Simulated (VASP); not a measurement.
Write the native input for VASP 6.6.1 that does the following.

| Quantity | Value |
| --- | --- |
| Task | relaxation of cell and atoms |
| Functional | PBE |
| Potentials or basis | VASP PAW PBE potentials, release 64 (In_d, S, F) |
| Cutoff | 600 eV |
| k mesh | 4 × 4 × 4 |
| Occupations | gaussian, width 0.1 eV |
| Spin | no spin polarisation |
| Dipole correction | no |
| Further INCAR settings | ALGO = Normal; EDIFF = 1e-07; IBRION = 2; EDIFFG = -0.04; NSW = 90; ISIF = 3 |

The structure of InS3F4 lies in POSCAR:

```
InS3F4
1.0
    4.8698445000      0.0000000000      0.0000000000
    0.0000000000      4.8698445000      0.0000000000
    0.0000000000      0.0000000000      4.8698445000
In S F
1 3 4
Direct
    0.0000000000      0.0000000000      0.0000000000
    0.0000000000      0.5000000000      0.5000000000
    0.5000000000      0.0000000000      0.5000000000
    0.5000000000      0.5000000000      0.0000000000
    0.5000000000      0.5000000000      0.5000000000
    0.5000000000      0.0000000000      0.0000000000
    0.0000000000      0.0000000000      0.5000000000
    0.0000000000      0.5000000000      0.0000000000
```

The cell was built by a generator and needn't be a form met in nature.

The cell isn't the ideal one: species swapped into the Mg3NiO4 type (Pm-3m, No. 221).

These files were run (other wordings do the same):

INCAR

```
SYSTEM = InS3F4
ALGO = Normal
EDIFF = 1E-7
EDIFFG = -0.04
ENCUT = 600
GGA = PE
IBRION = 2
ISIF = 3
ISMEAR = 0
LASPH = .True.
LCHARG = .False.
LREAL = .False.
LWAVE = .False.
NELM = 80
NSW = 90
PREC = Accurate
SIGMA = 0.1
```

KPOINTS

```
k-points
0
Gamma
  4 4 4
  0 0 0
```

Potentials or basis: VASP PAW PBE potentials, release 64 (In_d, S, F).

Launch:

```bash
$ cat potpaw_PBE.64/In_d/POTCAR potpaw_PBE.64/S/POTCAR potpaw_PBE.64/F/POTCAR > POTCAR
$ mpirun -np 1 vasp_std > vasp.out
```

Results of the run:

The relaxed volume is 16.19 Å³/atom. The relaxed cell is a = 5.060 Å, b = 5.060 Å, c = 5.060 Å, α = 90.00°, β = 90.00°, γ = 90.00°. The space group after relaxing (to 0.05 Å) is Pm-3m (No. 221) and the energy gained by relaxing is 43.5 meV/atom. The ionic steps are 2 and the pressure after relaxing is 0.0 GPa. The band gap on the k mesh is none (metal or under the smearing width).

Caveat: an odd number of electrons without spin polarisation forces a metal; a magnetic or distorted state may lie lower.

Run time: 81 s on 1 thread of Intel(R) Xeon(R) Platinum 8259CL CPU @ 2.50GHz (Skylake/Cascade Lake) (shared host), peak memory 0.27 GiB.
